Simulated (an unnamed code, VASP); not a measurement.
CuO in VASP and in the unnamed code

The input INCAR:

```
PREC = Accurate
ENCUT = 520
EDIFF = 1E-6
ISMEAR = -1
SIGMA = 0.05
LREAL = F
LASPH = T
NELM = 100
ALGO = Normal
ISIF = 2
LWAVE = F
LCHARG = F
GGA = PE
NBANDS = 16
```

KPOINTS

```
regular mesh
0
Gamma
  11 11 10
```

POSCAR

```
CuO
1.0
    2.8363251100      0.0000000000      0.0000000000
   -1.4181625500      2.4563296000      0.0000000000
    0.0000000000      0.0000000000      2.7681127800
Cu O
1 1
Direct
    0.0118650000      0.0046010000     -0.0191100000
    0.6452750000      0.3278360000      0.5076110000
```

File input.yaml:

```yaml
crystal:
  lattice:
    - [2.83632511, 0.0, 0.0]
    - [-1.41816255, 2.4563296, 0.0]
    - [0.0, 0.0, 2.76811278]
  atoms:
    - { symbol: Cu, position: [0.011865, 0.004601, -0.01911] }
    - { symbol: O, position: [0.645275, 0.327836, 0.507611] }
hamiltonian:
  xc: pbe
  pseudopotentials: { kind: paw }
kpoints:
  mp_grid: { grid: [11, 11, 10] }
scf:
  occupations: { method: fermi_dirac, width: 0.05 }
output:
  forces: true
  stress: true
  eigenvalues: true
  write_density: true
  write_potential: true
  elf: true
  volumetric_format: npy
```

Change from the starting cell: atoms moved at random, drawn with an rms of 0.05 Å.

Alike in both runs: task single point; functional PBE; k mesh 11 × 11 × 10; occupations fermi-dirac, width 0.05 eV; no spin polarisation.

|  | VASP | unnamed code |
| --- | --- | --- |
| version | VASP 6.6.1 | unnamed code |
| potentials or method | VASP PAW PBE potentials, release 64 (Cu, O) | unnamed-code PAW |
| plane-wave cutoff (eV) | 520 | 420 |
| valence electrons in the cell | 17 | 25 |

```csv
,VASP,unnamed code,unnamed code less VASP
gap on the k mesh at the Fermi level (eV),none,none,-
pressure (GPa),0.7,0.4,-0.24
largest component of the traceless stress (GPa),6.82,6.81,-0.009
rms of the force components (eV/Å),0.172,0.161,-0.0106
```

Atom by atom the forces differ by 0.016 eV/Å (rms over components). A gap of «none» marks a metal or a gap that the smearing closes. The two sets of potentials don't hold the same shells in valence.

Caveats: an odd number of electrons without spin polarisation forces a metal; a magnetic or distorted state may lie lower; the run has no spin polarisation; semilocal functionals often make such compounds metallic where correlation or magnetic order opens a gap, which also shifts bond lengths; the pressure holds a Pulay correction of +0.7 GPa for the finite cutoff (unnamed code).

How long it took:

- unnamed code: 25 s of wall time on 2 threads of an AMD EPYC (Zen 3), started by `dft run input.yaml --threads 2 --pin off --max-ram 5632MiB --backend cpu --events-out ev --progress --plain --runs-dir out`.

Each time is that of a single run on a host shared with other jobs, which can slow it. A run may also have computed things that aren't shown. The unnamed code was a development build. These times show the scale of the cost.
